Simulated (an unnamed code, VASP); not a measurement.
## One calculation of BeTe, two programs

File INCAR:

```
SYSTEM = BeTe
PREC = Accurate
ENCUT = 520
EDIFF = 1E-6
ISMEAR = 0
SIGMA = 0.02
LREAL = .FALSE.
LASPH = .TRUE.
NELM = 80
ALGO = Fast
ISIF = 2
LWAVE = .FALSE.
LCHARG = .FALSE.
LDIPOL = .TRUE.
IDIPOL = 3
DIPOL = 0.5 0.5 0.500
GGA = PE
IVDW = 12
NBANDS = 11
```

KPOINTS

```
regular mesh
0
G
  9 9 1
  0 0 0
```

File POSCAR:

```
BeTe
1.0
    4.2260000000      0.0000000000      0.0000000000
   -2.1130000000      3.6598233564      0.0000000000
    0.0000000000      0.0000000000     28.0000000000
Be Te
1 1
Direct
    0.3333333333      0.6666666667      0.5076607143
    0.6666666667      0.3333333333      0.4923392857
```

Input for the unnamed code:

```yaml
crystal:
  lattice:
    - [4.226, 0.0, 0.0]
    - [-2.113, 3.6598233564, 0.0]
    - [0.0, 0.0, 28.0]
  atoms:
    - { symbol: Be, position: [0.3333333333, 0.6666666667, 0.5076607143] }
    - { symbol: Te, position: [0.6666666667, 0.3333333333, 0.4923392857] }
  periodic: [true, true, false]
basis:
  ecutwfc: 420
kpoints:
  mp_grid: { grid: [9, 9, 1] }
hamiltonian:
  xc: pbe
  dispersion: d3bj
scf:
  occupations: { method: gaussian, width: 0.02 }
output:
  forces: true
  stress: true
  eigenvalues: true
```

Alike in both runs: task single point; functional PBE; dispersion D3(BJ); k mesh 9 × 9 × 1; occupations gaussian, width 0.02 eV; no spin polarisation.

```csv
,VASP,unnamed code
version,VASP 6.6.1,unnamed code
potentials or method,"VASP PAW PBE potentials, release 64 (Be, Te)","scalar-relativistic, plane waves, PAW"
plane-wave cutoff (eV),520,420
valence electrons in the cell,8,18
```

```tsv
	VASP	unnamed code	unnamed code less VASP
gap on the k mesh at the Fermi level (eV)	2.96	2.96	+0.005
least direct gap on the mesh (eV)	3.03	3.03	-0.001
rms of the force components (eV/Å)	0.261	0.262	+0.0012
```

Atom by atom the forces differ by 0.001 eV/Å (rms over components). With one functional, cell and mesh, what is left measures potentials, basis and numerics. The two sets of potentials don't hold the same shells in valence.

Caveats: spin-orbit coupling is left out, which moves the levels of the heavy elements. Expect the measured gap to be larger: semilocal functionals such as PBE lack the derivative discontinuity.

How long it took:

|  | unnamed code | VASP |
| --- | --- | --- |
| wall time | 9.4 s | not given |
| run on | 1 thread | 1 core |
| processor | Arm Neoverse V1 | Intel Xeon Platinum 8488C (Sapphire Rapids) |
| launch command | `dft run input.yaml --threads 1 --pin off --max-ram 3072MiB --backend cpu --events-out ev --progress --plain --runs-dir out` | `mpirun -np 1 vasp_std > vasp.out` |

Each run was timed once on a shared host, so it is rough. A run may also have computed things that aren't shown. The unnamed code was a development build.
